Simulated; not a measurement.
A single-point run of the program (plane waves, PAW) on YB3N4, ordered on the wurtzite lattice (Cm) with 8 atoms a cell (it has left that coordination), with the lines that name the functional removed. Cell and atoms come from a relaxation with r2SCAN.

```xyz
8
Lattice="4.8016 -1.3584 0.6353 4.8016 1.3584 0.6353 -1.5811 0.0000 5.0866" Properties=species:S:1:pos:R:3 pbc="T T T"
B    -0.7520    0.0000    0.7959
B     1.0467    0.0000    5.1283
N     7.5236    0.0000    1.5412
N    -0.2276    0.0000    4.1637
B     3.6666    0.0000    4.9507
Y     6.1247    0.0000    3.4611
N     2.3637    0.0000    4.1873
N     4.7451    0.0000    1.5194
```

```
scf.n_extra_bands = 6 over 20 filled bands (N_el = 40.0): the run solves 26 bands
Crystal: 8 atoms, lattice volume = 69.086 Å³
Basis set: ecut = 500 eV, 1733 PW (Γ)
Symmetry: 2 space group operations
Space group: Cm (ITA 8)
k-points: 172 of 600 (time reversal used)
preconditioner: auto → none  [insulator: Δε(μ)=0.928 eV  σ=0.020 eV  ℏωp=27.5 eV]
SCF 1 converged in 8 iterations: F = -5875.946986 eV  dr2 = 6.73e-8
NSCF: frozen V_eff on 9 k-points
SCF converged after 8 iterations
Free energy (F): -5875.946986 eV
Fermi energy:    11.535352 eV
--- Forces (eV/Å), atoms counted from 1 ---
  atom   1  B     -0.00176      0.00000    -0.00091
  atom   2  B       0.00106      0.00000    -0.00232
  atom   3  N     -0.00124      0.00000      0.00367
  atom   4  N     -0.00158      0.00000      0.00066
  atom   5  B     -0.00001      0.00000    -0.00087
  atom   6  Y       0.00027      0.00000    -0.00251
  atom   7  N       0.00205      0.00000      0.00171
  atom   8  N       0.00136      0.00000      0.00069
--- Stress (GPa, compression-positive) ---
       -0.015449       0.000000      -0.004111
        0.000000      -0.003334       0.000000
       -0.004110       0.000000       0.006439
  P = ⅓ Tr σ = -0.0041 GPa (-0.041 kbar)
--- Band table (eV; the first three rows and the last of 172) ---
  k-point 0: bands = […, 7.9429, 8.4829, 8.5596, 9.0835, 10.1855, 11.1255, 12.0478, 14.4568, 16.5311, 17.0581, …]
  k-point 1: bands = […, 8.0372, 8.4657, 8.4984, 8.9877, 10.0944, 11.1598, 11.9425, 14.6591, 16.5092, 17.1528, …]
  k-point 2: bands = […, 7.7055, 8.3962, 8.4302, 9.1340, 9.9261, 11.2283, 11.8095, 14.8347, 16.6985, 17.4128, …]
  k-point 171: bands = […, 7.4736, 8.2787, 8.3276, 8.5702, 9.1451, 11.2831, 12.1819, 15.4961, 16.0156, 16.7958, …]
```

bands.tsv, columns around the gap (it counts bands from 0):
```tsv
# k_distance	band_15	band_16	band_17	band_18	band_19	band_20	band_21	band_22	band_23
# fermi_ev = 11.535352
# [0, 0, 0] at k_distance = 0.000000
# [-0.2702437981, 0.2702437981, 0] at k_distance = 1.249964
# [0.2702437981, 0.7297562019, 0] at k_distance = 1.934184
# [0.5, 0.5, 0] at k_distance = 2.996880
# [0.5, 0.5, -0.5] at k_distance = 3.595271
# [0.2640219002, 0.7359780998, -0.5] at k_distance = 4.686746
# [-0.2640219002, 0.2640219002, -0.5] at k_distance = 5.357501
# [0, 0, -0.5] at k_distance = 6.578686
# [0, 0.5, -0.5] at k_distance = 7.780922
# levels_relative_to = fermi_ev
0.000	-3.052	-2.976	-2.452	-1.350	-0.410	0.512	2.921	4.996	5.523
1.250	-4.553	-4.213	-3.355	-2.571	-1.793	1.878	3.166	4.059	4.292
1.934	-4.553	-4.213	-3.355	-2.571	-1.793	1.878	3.166	4.059	4.292
2.997	-3.637	-3.274	-2.792	-1.505	-0.272	0.254	3.836	4.723	5.311
3.595	-3.257	-3.208	-2.965	-2.390	-0.252	0.647	3.961	4.480	5.260
4.687	-4.607	-4.035	-3.034	-2.732	-1.981	1.433	2.138	3.870	4.981
5.358	-4.607	-4.035	-3.034	-2.732	-1.981	1.433	2.138	3.870	4.981
6.579	-3.123	-3.086	-2.253	-1.731	-0.273	0.234	3.321	5.285	6.053
7.781	-4.522	-4.039	-2.926	-2.757	-1.863	1.417	2.168	3.619	5.263
```
In order the rows are Γ, C, C₂, Y₂, M₂, D, D₂, A, L₂.

Q: Which level of theory was used?
A. HSE06
B. PBE
C. r2SCAN
D. LDA

A: C. r2SCAN. The cutoff of 500 eV is the one that these potentials recommend for a meta-GGA. There is no exchange loop, so no exact exchange. The stress vanishes on a cell relaxed with r2SCAN. r2SCAN gives an indirect gap of 0.49 eV, from M₂ to A; the least direct gap is 0.51 eV at A. The lowest empty level at Y₂ lies only 20 meV higher, so the place of the conduction bottom isn't settled. The log narrows the family; the member has to be judged from the numbers.

Run as `dft run input.yaml --threads 4 --pin off --max-ram 6451MiB --backend cpu --events-out ev --progress --plain --runs-dir out`. It took 21 s on 4 threads of Arm Neoverse V2, on a shared host; peak host memory 0.77 GiB.

No spin polarisation and no zero-point or thermal motion; the cell was built from a prototype and may be hypothetical.
